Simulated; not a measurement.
Method: DFT PBE, scalar-relativistic, plane waves, PAW. All cells share a 420 eV cutoff and Γ-centred k meshes spaced at most about 0.3 Å⁻¹ (about 0.25 or finer for metals, 2π included). No spin polarisation.

These are static total energies at zero pressure. Both are relaxed sheets, periodic along a and b.

Two relaxed structures of Y:

A.

```xyz
1
Lattice="3.2153 0.0000 0.0000 0.0000 3.2153 0.0000 0.0000 0.0000 23.8000" Properties=species:S:1:pos:R:3 pbc="T T F"
Y     1.6077    1.6077    7.0000
```

B.

```xyz
1
Lattice="3.2884 -0.8714 0.0000 -0.8856 3.2846 0.0000 0.0000 0.0000 23.8000" Properties=species:S:1:pos:R:3 pbc="T T F"
Y     1.2014    1.2066    7.0000
```

Question: Which is lower in energy, and by how much?

Answer: B is lower, by 176 meV/atom. A has layer group p4/mmm (No. 61), 10.3 Å²/atom and no gap on its mesh; B has layer group p6/mmm (No. 80), 10.0 Å²/atom and no gap. Counting all near atoms (those within 1.25 times the shortest distance at each site), A has Y 4 and B has Y 6. In A, Y at height 0.00 Å has 4 Y at 3.22 Å. In B, Y at height 0.00 Å has 6 Y at 3.40–3.41 Å. Both come from invented guesses. The lowest form computed isn't among them: it has layer group p4/mmm (No. 61), 5.2 Å²/atom and lies 0.37 eV/atom below the best shown.

Cells relaxed within their symmetry can be saddle points. Some types were kept out of the candidates beforehand, so the set may lack a known form.
